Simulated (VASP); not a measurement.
A run of VASP 6.6.1:

Contents of INCAR:

```
PREC = Accurate ; ENCUT = 520
EDIFF = 1E-6 ; ISMEAR = 0
SIGMA = 0.02 ; LREAL = False
LASPH = True ; NELM = 100
ALGO = Normal ; ISIF = 2
LWAVE = False ; LCHARG = True
GGA = PE ; LELF = True
LVHAR = True ; NBANDS = 19
```

The input KPOINTS:

```
regular mesh
0
Gamma
  6 6 6
```

POSCAR

```
CaCl2
1.0
    0.0000000000      3.3732277288      3.3732277288
    3.3732277288      0.0000000000      3.3732277288
    3.3732277288      3.3732277288      0.0000000000
Ca Cl
1 2
Direct
    0.5000000000      0.5000000000      0.5000000000
    0.7500000000      0.7500000000      0.7500000000
    0.2500000000      0.2500000000      0.2500000000
```

Potentials or basis: VASP PAW PBE potentials, release 64 (Ca_sv, Cl).

The run is started by

```sh
$ cat potpaw_PBE.64/Ca_sv/POTCAR potpaw_PBE.64/Cl/POTCAR > POTCAR
$ mpirun -np 1 vasp_std > vasp.out
```

Hardware: 1 thread of AMD EPYC 7R13 Processor (Zen 3), with other jobs on the host.

**Question.** Estimate the wall time of this run.

**Answer.** Wall time 23 s on 1 thread of AMD EPYC 7R13 Processor (Zen 3), on a shared host, peak memory 0.17 GiB. Counts: scf iterations 14, k points 16.
